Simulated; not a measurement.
Input and command of a plane-wave DFT calculation:

```yaml
crystal:
  lattice:
    - [0.0, 4.3055266401, 4.3055266401]
    - [4.3055266401, 0.0, 4.3055266401]
    - [4.3055266401, 4.3055266401, 0.0]
  atoms:
    - { symbol: Rb, position: [0.0, 0.0, 0.0] }
    - { symbol: Te, position: [0.5, 0.5, 0.5] }
    - { symbol: Te, position: [0.25, 0.25, 0.25] }
    - { symbol: Te, position: [0.75, 0.75, 0.75] }
basis:
  ecutwfc: 420
kpoints:
  mp_grid: { grid: [10, 10, 10] }
hamiltonian:
  xc: pbe
scf:
  occupations: { method: gaussian, width: 0.1 }
output:
  forces: true
  stress: true
  eigenvalues: true
relax:
  adjacent_minimum: "off"
  f_tol: 0.01
  max_steps: 80
  cell: { stress_tol: 0.05 }
```

```bash
dft run input.yaml --threads 1 --pin off --max-ram 2560MiB --backend cpu --events-out ev --progress --plain --runs-dir out
```

Processor: Intel(R) Xeon(R) Platinum 8259CL CPU @ 2.50GHz (Skylake/Cascade Lake), 1 thread, on a host shared with other jobs.

Q: How long does it run, and how much memory does it take?

A: About 2.1 min on 1 thread of Intel(R) Xeon(R) Platinum 8259CL CPU @ 2.50GHz (Skylake/Cascade Lake) (shared host), peak memory 0.6 GiB. It solves 35 bands at 47 k points (the mesh reduced by the symmetry that the task leaves, which can be less than the crystal's) with about 2685 plane waves (on the last cell), in 39 SCF iterations over 6 ionic steps.
